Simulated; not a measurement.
Level of theory: DFT PBE, scalar-relativistic, plane waves, PAW. Settings: cutoff 420 eV, Γ-centred meshes spaced at most about 0.3 Å⁻¹, and about 0.25 Å⁻¹ or finer for metals (2π included), Gaussian smearing. No spin polarisation.

These are static total energies at zero pressure.

Two relaxed structures of Ta₂PbO₃:

A.

```xyz
12
Lattice="3.8041 0.0000 0.0000 0.0000 8.3528 0.0000 -1.4158 0.0000 5.5368" Properties=species:S:1:pos:R:3 pbc="T T T"
Ta    0.9732    6.9673    4.5074
Ta   -0.2231    6.9673    1.7405
Ta    0.9732    1.3855    4.5074
Ta   -0.2231    1.3854    1.7405
Pb    3.3211    4.1764    0.1979
Pb    1.1173    4.1764    2.7728
O    -0.9160    6.7489    3.6899
O     1.6764    6.7813    0.9130
O    -0.9160    1.6038    3.6899
O     1.6764    1.5715    0.9130
O     0.9259    0.0000    2.8888
O     3.5353    0.0000    0.1151
```

B.

```xyz
6
Lattice="3.4597 0.0000 0.0000 -1.7298 2.9961 0.0000 0.0000 0.0000 8.7702" Properties=species:S:1:pos:R:3 pbc="T T T"
Ta    0.0000    1.9974    3.0576
Ta    0.0000    1.9974    5.7126
Pb    0.0000    0.0000    0.0000
O     1.7298    0.9987    2.7894
O     1.7298    0.9987    5.9808
O     0.0000    0.0000    4.3851
```

**Question.** Which is lower in energy, and by how much?

**Answer.** A is lower, by 134 meV/atom. A has space group Pm (No. 6), 14.7 Å³/atom and no gap on its mesh; B has space group P-6m2 (No. 187), 15.2 Å³/atom and no gap. Counting O atoms around Pb and Ta (those within 1.25 times the shortest such distance or 1.15 times the sum of covalent radii; a plus sign parts nearer from farther groups; the shortest distance is added where it is long for a bond), A has Ta 5, Pb 6 from 3.2 Å and B has Ta 3+3, Pb 6 from 3.4 Å. The denser one is the lower, and pressure would at first widen the difference. In A, around Ta on its first site lie 5 O at 2.07–2.13 Å, 1 Ta at 2.77 Å, 2 Ta at 3.01–3.02 Å, 2 Pb at 3.19–3.29 Å and 1 O at 3.21 Å; Pb on its first site is surrounded by 2 Pb at 3.03–3.06 Å, 2 O at 3.16 Å, 4 Ta at 3.19–3.20 Å, 1 Pb at 3.39 Å and 4 O at 3.43–3.46 Å; O on a site of symmetry 1 has 3 Ta at 2.07–2.09 Å, 3 O at 2.57–2.66 Å, 2 O at 3.00–3.03 Å, 1 O at 3.21 Å and 3 Pb at 3.25–3.43 Å; 5 more sites not described. In B, Ta has 3 O at 2.02 Å, 3 O at 2.40 Å, 1 Ta at 2.66 Å, 6 Ta at 3.46 Å, 3 O at 3.54 Å and 3 Pb at 3.65 Å; Pb is surrounded by 6 O at 3.43 Å, 6 Pb at 3.46 Å and 6 Ta at 3.65 Å; O on a site of symmetry 3m has 3 Ta at 2.02 Å, 3 O at 2.56 Å, 1 O at 3.19 Å and 3 Pb at 3.43 Å; 1 more site not described. Origin: A, invented, then shaken at random and relaxed again; B, invented.

Spin–orbit coupling, which can matter for Pb and Ta, is left out. Cells relaxed within their symmetry can be saddle points.
